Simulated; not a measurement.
Elements on the sites of an ideal fcc lattice, at a guessed lattice constant:

```yaml
crystal:
  lattice:
    - [-3.72532, 3.72532, -3.72532]
    - [3.72532, 3.72532, 3.72532]
    - [3.72532, -3.72532, -3.72532]
  atoms:
    - { symbol: Ni, position: [0.00000, 0.25000, 0.75000] }
    - { symbol: Ni, position: [0.50000, 0.75000, 0.75000] }
    - { symbol: Ni, position: [0.00000, 0.00000, 0.00000] }
    - { symbol: Ni, position: [0.00000, 0.75000, 0.25000] }
    - { symbol: Cu, position: [0.25000, 0.00000, 0.75000] }
    - { symbol: Cu, position: [0.75000, 0.50000, 0.75000] }
    - { symbol: Cu, position: [0.00000, 0.50000, 0.50000] }
    - { symbol: Cu, position: [0.50000, 0.50000, 0.00000] }
    - { symbol: Os, position: [0.25000, 0.25000, 0.50000] }
    - { symbol: Os, position: [0.25000, 0.50000, 0.25000] }
    - { symbol: Os, position: [0.75000, 0.25000, 0.00000] }
    - { symbol: Os, position: [0.25000, 0.75000, 0.00000] }
    - { symbol: Ir, position: [0.50000, 0.00000, 0.50000] }
    - { symbol: Ir, position: [0.75000, 0.00000, 0.25000] }
    - { symbol: Ir, position: [0.50000, 0.25000, 0.25000] }
    - { symbol: Ir, position: [0.75000, 0.75000, 0.50000] }
```

Cell and atoms were relaxed without symmetry on coarser meshes and computed once more. The calculation used DFT PBE, scalar-relativistic, plane waves, PAW.

Settings: cutoff 420 eV, Γ-centred mesh 4×4×5 on the computed 16-atom cell, Gaussian smearing of 0.10 eV; no spin polarisation.

The relaxation ran on 3×3×3 k points with a smearing of 0.1 eV, from sites shaken by 0.02 Å.

Q: What does the relaxation give?

A: A volume of 13.04 Å³/atom and no gap on the mesh. The atoms leave their sites by 0.04 Å (root mean square) and 0.08 Å at most, and the cell stretches by up to 0.8 % at fixed volume.

```
Ni Cu Os Ir
1.0
    -3.76224    3.71802   -3.75327
     3.76835    3.73775    3.76689
     3.71743   -3.73165   -3.72208
Ni Cu Os Ir
4 4 4 4
Direct
  0.00260 0.25345 0.74899
  0.49167 0.74597 0.74711
  0.00121 0.99772 0.99810
  0.00033 0.74833 0.24972
  0.24561 0.00008 0.74796
  0.75342 0.50841 0.75930
  0.00334 0.50925 0.50888
  0.50029 0.49499 0.99268
  0.24172 0.24841 0.49248
  0.24190 0.49871 0.24738
  0.76100 0.24701 0.00176
  0.24832 0.74417 0.00060
  0.50009 0.00271 0.50495
  0.75548 0.00123 0.24921
  0.49447 0.24420 0.24333
  0.75322 0.75251 0.50677
```

The k mesh is coarse. Spin-orbit coupling is left out, which matters for the bands of heavy elements. Spin polarisation was left out, and a magnetic state may lie lower.

Cost: 2 runs of about 26 core-minutes in all (earlier runs that led there not counted), on Intel Xeon Platinum 8488C (Sapphire Rapids) (shared hosts).